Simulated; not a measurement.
**ZrInAu₂ single point**

Input file of the program:

```yaml
crystal:
  lattice:
    - [4.627333, 0.0, 0.0]
    - [-0.078473, 4.605568, 0.0]
    - [0.0, 0.0, 19.08046507]
  atoms:
    - { symbol: Zr, position: [0.115518, 0.884284, 0.5545182] }
    - { symbol: In, position: [0.514628, 0.32557, 0.54198939] }
    - { symbol: Au, position: [0.224938, 0.494169, 0.45653951] }
    - { symbol: Au, position: [0.484668, 0.901189, 0.4454818] }
kpoints:
  mp_grid: { grid: [4, 4, 1], shift: [0.5, 0.5, 0.0] }
magnetization:
  spin_polarized: false
scf:
  occupations: { method: fermi_dirac }
  lower_state_search: "off"
  max_iter: 200
hamiltonian:
  pseudopotentials: { kind: paw }
  xc: r2scan
efield:
  axis: 3
  dipole_correction: true
basis:
  ecutwfc: 500
  fft_grid_basis: typed
output:
  forces: true
  stress: true
  eigenvalues: true
  bader: true
  populations: true
  elf: true
  write_potential: true
  volumetric_format: npy
  dos:
    e_range: [-12, 8]
    de: 0.05
    projected: { site_lists: { Au: [Au], In: [In], Zr: [Zr] } }
    method: { smearing: { sigma: 0.1, scheme: gaussian } }
  write_potential_components: true
checkpoint:
  read: saved_state
```

The saved state is an earlier solution for the same cell, perhaps on another mesh. 

Output (shortened):

```
Pseudopotentials: kind: paw
Pseudopotential: Zr, paw, valence charge 12, recommended cutoff 500 eV (meta_gga), Zr.paw
Pseudopotential: In, paw, valence charge 13, recommended cutoff 500 eV (meta_gga), In.paw
Pseudopotential: Au, paw, valence charge 19, recommended cutoff 500 eV (meta_gga), Au.paw
Functional definition: r2SCAN
  exchange = r2scan_x(k0 = k0, k1 = k1, a1 = a1)
  correlation = r2scan_c
Crystal: 4 atoms, lattice volume = 406.633 Å³
Basis set: ecut = 500 eV, 10339 PW (Γ), exchange–correlation on 144×144×576 points (64 copies of the dense FFT grid, shifted against one another)
Bands: 38, of which v1, the nominal top of the filled ones, is band 32 counted from 1 (31 counted from 0)
Symmetry: 1 space group operations
Space group: P1 (ITA 1), of the structure as read, at distance tolerance 7.4e-5 Å
k-points: 8 of 16 (time reversal used)
Initial density: read from a saved state, or passed on in memory by an earlier SCF of this step, an earlier step, the calling program or the single point that the run made first
Functional: x = r2scan, c = r2scan; τ floored in thin density (d = 2e-4 eV/Å³)
SCF iter   1: F=-36127.9628 eV  Δρ=7.49e-4  dr2=3.71e-3  dr2_τ=1.19e-3  p=0.127 e·Å  D=5.67e-2 V/Å  ΔV_dip=-1.08 eV  dr2_dipole=1.18e-3  V_vac-E_F(+/−)=3.43/4.51 eV
SCF iter   2: F=-36127.9674 eV  Δρ=1.58e-4  dr2=1.52e-4  dr2_τ=1.83e-5  p=0.118 e·Å  D=5.25e-2 V/Å  ΔV_dip=-1.00 eV  dr2_dipole=1.54e-5  V_vac-E_F(+/−)=3.49/4.49 eV
SCF iter   3: F=-36127.9673 eV  Δρ=1.18e-4  dr2=1.66e-4  dr2_τ=8.21e-6  p=0.117 e·Å  D=5.19e-2 V/Å  ΔV_dip=-0.99 eV  dr2_dipole=3.42e-5  V_vac-E_F(+/−)=3.49/4.49 eV
SCF iter   4: F=-36127.9675 eV  Δρ=3.22e-5  dr2=1.00e-5  dr2_τ=5.74e-7  p=0.116 e·Å  D=5.14e-2 V/Å  ΔV_dip=-0.98 eV  dr2_dipole=9.32e-7  V_vac-E_F(+/−)=3.50/4.48 eV
SCF iter   5: F=-36127.9676 eV  Δρ=1.51e-5  dr2=1.54e-6  dr2_τ=1.48e-7  p=0.115 e·Å  D=5.12e-2 V/Å  ΔV_dip=-0.98 eV  dr2_dipole=3.32e-8  V_vac-E_F(+/−)=3.50/4.48 eV
SCF iter   6: F=-36127.9676 eV  Δρ=4.27e-6  dr2=1.82e-7  dr2_τ=1.04e-8  p=0.115 e·Å  D=5.11e-2 V/Å  ΔV_dip=-0.98 eV  dr2_dipole=2.03e-10  V_vac-E_F(+/−)=3.50/4.48 eV
SCF iter   7: F=-36127.9676 eV  Δρ=2.05e-6  dr2=3.01e-8  dr2_τ=3.07e-9  p=0.115 e·Å  D=5.11e-2 V/Å  ΔV_dip=-0.98 eV  dr2_dipole=8.05e-10  V_vac-E_F(+/−)=3.50/4.48 eV
Free energy (F): -36127.9676 eV
Harris-Foulkes:  -36127.9676 eV  (|F-HF|=2.13e-8)
Internal energy: -36127.8390 eV  (E = F + TS)
E sigma→0 (E₀):  -36127.9033 eV
Entropy (-TS):   -0.1286 eV (-32.147 meV/atom)
Fermi energy:    0.0638 eV
Dipole field:    D = 0.0511 V/Å  (p = 0.1148 e·Å, saw-weighted, corrected)
Work function:   Φ+ = 3.5052 eV   Φ− = 4.4799 eV
Levels:          The Fermi level and band energies are counted from a zero that moves with the ramp; work functions are not
--- Per-component energies (eV) ---
  E_band       = -1690.3781
  E_kinetic    = 1794.4052
  E_local      = -43017.1033  (includes V_loc(G=0)·N_el)
  E_nonlocal   = 598.0529
  E_hartree    = 20474.5082
  E_xc         = -792.8543
  E_vxc        = -933.5969  (∫ρ·V_xc dr)
  E_paw        = -26618.0113  (= ΣΔE_a)
  E_vpaw       = -1145.4568  (= ΣTr[D̂ρ^β])
  E_aug_tail   = 0.0015  (compensation charges beyond the density's cutoff)
  E_vtau       = 63.6410  (kinetic-family band-sum trace: ∫τ·v_τ [+ j·A + Jᵃ·Aᵃ] dr)
  E_efield     = 0.0029  (sawtooth field / dipole correction)
  E_vefield    = 0.6506  (∫n·V_field dr)
  E_ewald      = 11432.7110
  E_core_change = 0.4482  (= ΣΔE_core)
  E_smearing   = -0.1286  (= −TS)
--- Forces (eV/Å), atoms counted from 1 ---
  atom   1  Zr    -1.9009    -0.3698    -0.1680
  atom   2  In     5.7898    -0.7503     5.5620
  atom   3  Au    -8.8442    -6.1261    -4.1616
  atom   4  Au     4.9553     7.2462    -1.2327
--- Stress (GPa, compression-positive) ---
        2.6154       3.0412       1.9073
        3.0412       6.5259      -1.3568
        1.9073      -1.3568       3.5518
  P = ⅓ Tr σ = 4.2310 GPa (42.310 kbar)
--- Löwdin populations: 4 sites ---
  site symbol       q [e]
     0     Zr     11.4386
     1     In     13.8848
     2     Au     18.6266
     3     Au     18.7282
  spilling = 0.0051 (of n_electrons = 63.0000)
```

Origin: a slab in vacuum, so it need not be a known compound. Caveats: the exchange-correlation potential is rough where the density is thin; the k mesh is coarse if the cell is a metal; atoms or cell far from equilibrium; stress is the mean over slab and vacuum.

The run behind this (4 atoms in its input) took 1.8 min of wall time on 2 threads (processor not recorded). The program was a development build.
